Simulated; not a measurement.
Theory: DFT PBE, scalar-relativistic, plane waves, PAW. Cutoff 420 eV, Γ-centred meshes of about 0.25 Å⁻¹ or finer for metals and 0.3 Å⁻¹ for insulators (2π included), Gaussian smearing. No spin polarisation.

Relaxed structures of Al₅P₂, with energies over the first row. Coordination counts Al atoms around P (those within 1.25 times the shortest such distance or 1.15 times the sum of covalent radii, 1.27 where that leaves under three).

| # | form | sites | V (Å³/atom) | coordination | ΔE (meV/atom) |
| --- | --- | --- | --- | --- | --- |
| 1 | P-4m2 | Al 1a, 2f, 2g; P 2g | 20.7 | P 4 | 0 |
| 2 | I-4m2 | Al 2a, 4e, 2d, 2c; P 4f | 20.7 | P 4 | 13 |
| 3 | C2 | Al 4c, 4c, 2b; P 4c | 19.6 | P 4 | 29 |
| 4 | R-3m | Al 6c, 6c, 3b; P 6c | 18.0 | P 6 | 45 |
| 5 | C2/c | Al 8f, 8f, 4e; P 8f | 17.4 | P 6 | 116 |

A further structure, relaxed alike:

```cif
data_structure
_symmetry_space_group_name_H-M 'P-3m1'
_symmetry_Int_Tables_number 164
_cell_length_a 3.5630
_cell_length_b 3.5630
_cell_length_c 12.1274
_cell_angle_alpha 90.000
_cell_angle_beta 90.000
_cell_angle_gamma 120.000
_cell_volume 133.33
loop_
_atom_site_label
_atom_site_type_symbol
_atom_site_symmetry_multiplicity
_atom_site_Wyckoff_symbol
_atom_site_fract_x
_atom_site_fract_y
_atom_site_fract_z
_atom_site_occupancy
Al1 Al 2 c 0.00000 0.00000 0.89282 1
Al2 Al 2 d 0.33333 0.66667 0.65855 1
Al3 Al 1 b 0.00000 0.00000 0.50000 1
P1 P 2 d 0.66667 0.33333 0.78690 1
```

Q: Where does it fall in the ranking, and at what energy?

A: It falls between rows 4 and 5, 79 meV/atom above row 1, with space group P-3m1 (No. 164) and 19.0 Å³/atom. Counting Al atoms around P, this cell has P 6 and row 1 has P 4. Around Al on a site of symmetry 3m lie 3 P at 2.43 Å and 1 Al at 2.60 Å; around Al on a second site of symmetry 3m lie 3 P at 2.58 Å and 3 Al at 2.82 Å; around Al on a site of symmetry -3m lie 6 Al at 2.82 Å; P has 3 Al at 2.43 Å and 3 Al at 2.58 Å.

For metals, differences of a few meV/atom aren't resolved. In P-4m2, I-4m2, C2, R-3m, P-3m1 an odd number of electrons in the primitive cell allows no gap without spin; a larger cell or a magnetic state could open one. Row 1 has imaginary phonons (to 106i cm⁻¹), so it is a saddle point at this level. A kick in its own cell came back all the same. With atoms moved at random, row 3 (by 29 meV/atom) fell into a lower structure and row 2 came back. Row 4, row 5 and the further cell had no clear such test and can be saddle points.

Wall times, where recorded: PBE cell relaxation (6 runs, 7 to 14 atoms), 22 s to 2.9 min each on one thread; PBE phonon run, 2.2 min on 3 threads. They ran on Intel Xeon 6975P-C (Granite Rapids). Launch command of the longest: `dft run input.yaml --threads 1 --pin off --max-ram 2560MiB --backend cpu --events-out ev --progress --plain --runs-dir out`. The times give a sense of scale, and aren't a controlled comparison. The hosts were shared, and the program was a development build.
